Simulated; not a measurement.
Level of theory: DFT PBE, scalar-relativistic, plane waves, PAW. All cells share a 420 eV cutoff and Γ-centred k meshes spaced about 0.3 Å⁻¹ or finer (0.25 for metals, 2π included). No spin polarisation in the final relaxations.

Temperature and zero-point effects are left out. All come from trial cells, and lower structures may exist.

Question: Order these relaxed structures of Ta₄In by energy, lowest first, with the energy over the lowest of them.
A.

```xyz
5
Lattice="-1.7251 1.7251 7.9347 1.7251 -1.7251 7.9347 1.7251 1.7251 -7.9347" Properties=species:S:1:pos:R:3 pbc="T T T"
Ta    0.0000    0.0000    3.1652
Ta    0.0000    0.0000    9.6082
Ta    0.0000    0.0000    6.2612
Ta    0.0000    0.0000   12.7042
In    0.0000    0.0000    0.0000
```

B.

```xyz
5
Lattice="0.0000 2.3554 11.7139 1.7170 0.0000 11.7139 1.7170 2.3554 0.0000" Properties=species:S:1:pos:R:3 pbc="T T T"
Ta    1.7170    2.3554    9.2629
Ta    1.7170    2.3554   14.1648
Ta    1.7170    2.3554    4.7069
Ta    1.7170    2.3554   18.7208
In    0.0000    0.0000    0.0000
```

C.

```xyz
5
Lattice="-3.6936 3.6936 1.7500 3.6936 -3.6936 1.7500 3.6936 3.6936 -1.7500" Properties=species:S:1:pos:R:3 pbc="T T T"
Ta    2.2917   -0.7122    1.7500
Ta    2.9814    1.4019    0.0000
Ta    1.4019    4.4058    0.0000
Ta    0.7122    2.2917    1.7500
In    0.0000    0.0000    0.0000
```

D.

```xyz
5
Lattice="2.3792 1.3736 4.8282 -2.3792 1.3736 4.8282 0.0000 -2.7472 4.8282" Properties=species:S:1:pos:R:3 pbc="T T T"
Ta    0.0000    0.0000   11.5266
Ta    0.0000    0.0000    5.8840
Ta    0.0000    0.0000    2.9581
Ta    0.0000    0.0000    8.6006
In    0.0000    0.0000    0.0000
```

Answer: A (0 meV/atom), B (16 meV/atom), C (28 meV/atom), D (93 meV/atom). Forms: A Ta and In ordered on bcc sites, I4/mmm; B Ta and In ordered on bcc sites, Fmmm; C Ta and In ordered on bcc sites, I4/m; D Ta and In ordered on bcc sites, R-3m. Counting all near atoms (those within 1.25 times the shortest distance at each site; a plus sign parts nearer from farther groups; a slash parts the counts of unlike sites): A has Ta 14, In 14; B has Ta 14/8+6, In 8+6; C has Ta 14, In 8+6; D has Ta 8+3/8+6, In 8+6. Even the lowest lies +0.06 eV/atom against the elements.

The k mesh leaves some 4 meV/atom of noise in the energy of each metallic cell. These runs have no spin–orbit coupling, which can matter for Ta. With atoms moved at random, I4/mmm, Fmmm and I4/m came back. Without a clear test, and held by symmetry: R-3m. Some types were kept out of the candidates beforehand, so the set may lack a known form.

Cost: 8 of the runs behind this (PBE cell relaxation; inputs of 5 atoms) took 6.5 s to 2 min of wall time each (median 30 s), on one thread of AMD EPYC 9R45 (Zen 5). Launch command: `dft run input.yaml --threads 1 --pin off --max-ram 2560MiB --backend cpu --events-out ev --progress --plain --runs-dir out`. The hosts were shared, and the program was a development build.
